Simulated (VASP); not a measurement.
Set up this calculation in VASP 6.6.1, as the native input.

* Task: single point
* Functional: PBE
* Potentials or basis: VASP PAW PBE potentials, release 64 (Zr_sv, S)
* Cutoff: 520 eV
* k mesh: 4 × 4 × 4
* Occupations: gaussian, width 0.1 eV
* Spin: no spin polarisation
* Dipole correction: no
* Further INCAR settings: ALGO = Fast; EDIFF = 1e-06; NBANDS = 53

The structure of Zr2S3 lies in POSCAR:

```
Zr2S3
1.0
    3.3094140911     -4.4889220549      0.0000000000
    3.3094140911      4.4889220549      0.0000000000
    0.0000000000      0.0000000000      6.7673420449
Zr S
4 6
Direct
    0.4268000000      0.5732000000      0.8371000000
    0.5732000000      0.4268000000      0.3371000000
    0.8943000000      0.1057000000      0.1145000000
    0.1057000000      0.8943000000      0.6145000000
    0.3873000000      0.0663000000      0.0000000000
    0.6127000000      0.9337000000      0.5000000000
    0.9337000000      0.6127000000      0.0000000000
    0.0663000000      0.3873000000      0.5000000000
    0.2059000000      0.7941000000      0.1577000000
    0.7941000000      0.2059000000      0.6577000000
```

The cell was built by a generator and needn't be a form met in nature.

These files were run (other wordings do the same):

INCAR

```
PREC = Accurate ; ENCUT = 520
EDIFF = 1E-6 ; ISMEAR = 0
SIGMA = 0.1 ; LREAL = F
LASPH = T ; NELM = 100
ALGO = Fast ; ISIF = 2
LWAVE = F ; LCHARG = F
GGA = PE ; NBANDS = 53
```

KPOINTS

```
Automatic mesh
0
Gamma
  4 4 4
```

Potentials or basis: VASP PAW PBE potentials, release 64 (Zr_sv, S).

The run is started by

```sh
$ cat potpaw_PBE.64/Zr_sv/POTCAR potpaw_PBE.64/S/POTCAR > POTCAR
$ mpirun -np 1 vasp_std > vasp.out
```

It gave:

| Item | Value |
| --- | --- |
| Pressure | -0.4 GPa |
| Largest force | 6.811 eV/Å |
| Band gap on the k mesh | none (metal or under the smearing width) |

Caveat: forces of over 1 eV/Å show positions far from the minimum, so gaps and moduli don't describe the material at rest.

It took 6.2 min on 1 thread of Intel(R) Xeon(R) Platinum 8488C (Sapphire Rapids), with other jobs on the host, peak memory 0.36 GiB.
